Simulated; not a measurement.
# A Sr vacancy in rocksalt SrO, 63 atoms, charge −2

All numbers come from an electronic-structure code (PAW, plane waves, no spin–orbit coupling) at the single k point (¼, ¼, ¼) without its symmetry partners. The atoms were relaxed with PBEsol in a fixed cell; other functionals are single points on those atoms unless said otherwise. The valence top and gap of the host come from its small cell on a dense mesh, with the band extrema sought between the mesh points, lined up by the mean potential, PBEsol gap 3.20 eV, HSE06 gap 4.79 eV. The charge correction uses an assumed dielectric constant of 14.5.

Cell: a = 10.245 Å, b = 10.245 Å, c = 10.245 Å, α = 90.00°, β = 90.00°, γ = 90.00°.

Nearest atoms after relaxation, from the placed atom (for vacancies from the middle of the vacant sites): O at 2.73 Å, O at 2.73 Å, O at 2.73 Å, O at 2.74 Å, O at 2.74 Å, O at 2.74 Å, Sr at 3.51 Å, Sr at 3.52 Å.

Chemical potentials μ are those of reference phases of the elements at zero temperature by the same functional (the usual solids, diamond for C, grey Sn, and the molecules H2, N2, O2, F2, Cl2, Br2 and S8).

```tsv
functional	E(defect) − E(host) − Σ nμ + q·E_VBM (eV)	monopole (eV)	alignment (eV)	formation energy at E_F = VBM (eV)	moment (μB)	wall time, shared host
PBEsol	7.24	0.55	0.09	7.88	0 (no spin)	4.8 s on NVIDIA GB300 (relaxation)
HSE06	9.09	0.55	0.10	9.74	0 (no spin)	22 s on NVIDIA GB300
```

Q: How does the monopole term follow by hand for this cubic cell?

A: q²·α·e²/(4πε₀)/(2εL) with the Madelung constant α = 2.837 and e²/4πε₀ = 14.40 eV·Å: 4 × 2.837 × 14.40 / (2 × 14.5 × 10.245) = 0.55 eV.

HSE06 one-electron levels near the gap (the ten most localised at most), from the host's valence top, not corrected for the charge's images:

| level (eV) | spin | filling | atoms sharing it | element of the atom with most weight |
| --- | --- | --- | --- | --- |
| 0.01 | both | 2.00 | 5.4 | O |
| 0.02 | both | 2.00 | 5.4 | O |
| 5.09 | both | 0.00 | 55.7 | spread |
| 5.09 | both | 0.00 | 55.7 | spread |
| 5.09 | both | 0.00 | 56.2 | spread |

All elements are taken at their own reference at once; growth conditions shift these energies, within the limits that competing phases set.

One k point and a cell of this size can leave errors of several tenths of an eV in such numbers.
